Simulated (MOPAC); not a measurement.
# How the settings of MOPAC move a run on BiSb

Simulated with MOPAC 23.2.5. This is a test of settings. The cell was built from a prototype and was relaxed with r2SCAN in plane waves (unnamed code). It may be hypothetical. It is a single sheet, repeated along a and b, with vacuum along c. All runs are without spin polarisation.

In-plane lattice: a = 4.214 Å, b = 4.214 Å, γ = 120.0°; thickness between the outer nuclei 1.66 Å. Sb has 3 Bi at 2.94 Å; Bi has 3 Sb at 2.94 Å.

The base run uses PM7 on a cluster of 18 atoms.

```
PM7 1SCF GRADIENTS AUX(PRECISION=6) THREADS=1
crystal as a cluster of 3x3x1 conventional cells

Sb -0.000000 1 2.432954 1 8.458741 1
Bi 2.107000 1 1.216477 1 10.116854 1
Sb -2.107000 1 6.082386 1 8.458741 1
Bi -0.000000 1 4.865909 1 10.116854 1
Sb -4.214001 1 9.731818 1 8.458741 1
Bi -2.107000 1 8.515340 1 10.116854 1
Sb 4.214001 1 2.432954 1 8.458741 1
Bi 6.321001 1 1.216477 1 10.116854 1
Sb 2.107000 1 6.082386 1 8.458741 1
Bi 4.214001 1 4.865909 1 10.116854 1
Sb -0.000000 1 9.731818 1 8.458741 1
Bi 2.107000 1 8.515340 1 10.116854 1
Sb 8.428001 1 2.432954 1 8.458741 1
Bi 10.535002 1 1.216477 1 10.116854 1
Sb 6.321001 1 6.082386 1 8.458741 1
Bi 8.428001 1 4.865909 1 10.116854 1
Sb 4.214001 1 9.731818 1 8.458741 1
Bi 6.321001 1 8.515340 1 10.116854 1
Tv 12.642002 1 0.000000 1 0.000000 1
Tv -6.321001 1 10.948295 1 0.000000 1
```

Command: `mopac run.mop`. It took 1.9 s on 1 thread of Arm Neoverse V2, on a shared host, peak memory 0.017 GiB.

It converged with a gap of 3.45 eV. MOPAC's gap is a Hartree-Fock orbital gap, usually far wider than a measured one, and its energy is the heat of formation.

Each further run moved one setting: CUTOFP (reach of the lattice sums in Å); method (Hamiltonian); CHARGE (charge of the cell); cluster (size of the cluster in conventional cells). Changes are from the base run, which isn't itself converged in every setting; energies of another Hamiltonian, functional, basis or charge aren't compared.

| setting | how it ended | gap change (eV) | energy change (meV/atom) | time (s) |
| --- | --- | --- | --- | --- |
| CUTOFP = 40 | converged | 0.00 | 0.8 | 9.9 |
| CUTOFP = 10 | converged | -0.02 | -8.9 | 1.7 |
| method = PM6-ORG | refused | – | – | 0.04 |
| method = RM1 | refused | – | – | 0.04 |
| CHARGE = 2 (poor on purpose) | refused | – | – | 0.03 |
| cluster = 1x1x1 (poor on purpose) | converged | 1.22 | 8541.0 | 0.15 |
| cluster = 4x4x1 | converged | -0.45 | -182.7 | 5 |

CUTOFP = 40 changes nothing that matters here. With method = PM6-ORG nothing was computed: the Hamiltonian has no parameters for an element here. With method = RM1 nothing was computed: the Hamiltonian has no parameters for an element here. With CHARGE = 2 nothing was computed: the program refuses a charged unit cell.

The end of the log, shortened, for method = PM6-ORG:

```
    T2 =    -6.3210010     10.9482950      0.0000000
          CARTESIAN COORDINATES
    NO.       ATOM           X           Y           Z
          DATA ARE NOT AVAILABLE FOR ELEMENT NO. 51
          DATA ARE NOT AVAILABLE FOR ELEMENT NO. 83
          Parameters for some elements are missing
           Empirical Formula: Sb9 Bi9  =    18 atoms
 *     Error and normal termination messages reported in this calculation     *
 * Parameters for some elements are missing                                   *
 * JOB ENDED NORMALLY                                                         *
 TOTAL JOB TIME:             0.00 SECONDS
 == MOPAC DONE ==
```

Spin-orbit coupling is left out; in compounds of Pb, Bi, Tl or Hg it can lower a gap by up to about 1 eV, split its edges or invert the bands.
